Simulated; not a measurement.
**Zone-centre phonons of GeS at -3.7 GPa: input and output**

The calculation used an electronic-structure code, DFT LDA, scalar-relativistic, plane waves, PAW.

Launched with:
```bash
dft run input.yaml --threads 1 --pin off --max-ram 2560MiB --backend cpu --events-out ev --progress --plain --runs-dir out
```

Input (bare energies are in eV):
```yaml
crystal:
  lattice:
    - [0.0, 3.0554, 3.0554]
    - [3.0554, 0.0, 3.0554]
    - [3.0554, 3.0554, 0.0]
  atoms:
    - { symbol: Ge, position: [0.0, 0.0, 0.0] }
    - { symbol: S, position: [0.25, 0.25, 0.25] }
basis:
  ecutwfc: 420
kpoints:
  mp_grid: { grid: [12, 12, 12] }
hamiltonian:
  xc: lda
scf:
  occupations: { method: fermi_dirac, width: 0.15 }
output:
  eigenvalues: true
phonons:
  method: dfpt
  eigenvectors: true
```

Results section of the output:
```
--- Phonons (Γ-DFPT): 2 representative perturbations + reference, on 163 of 1728 k-points (Σ response iterations 6) ---
  k mesh reduced under 8 symmetry operations, with k and −k counted as one. Each operation leaves every solved displacement unchanged or reverses it
  ASR residual: 1.823e-5 → 0.000e0 eV/Å²; symmetrization residual: 8.775e-7 eV/Å²
  ASR residual per site (eV/Å²): 1.82e-5 1.69e-5
  Γ frequencies (cm⁻¹): 0.00 0.00 0.00 151.49 151.49 151.49
  non-analytic LO–TO correction: not included (Born effective charges unavailable; polar crystals: no LO–TO splitting at Γ)
```

Time: 77 s on 1 thread of Intel(R) Xeon(R) Processor @ 2.50GHz (Skylake/Cascade Lake) (shared host), peak memory 0.68 GiB.

The cell is the ideal cubic zincblende prototype; this isn't the usual structure of the compound. In a metal, frequencies and elastic constants depend on the k mesh and the smearing, soft modes and shear constants most. A semilocal functional can close a gap that the real compound has.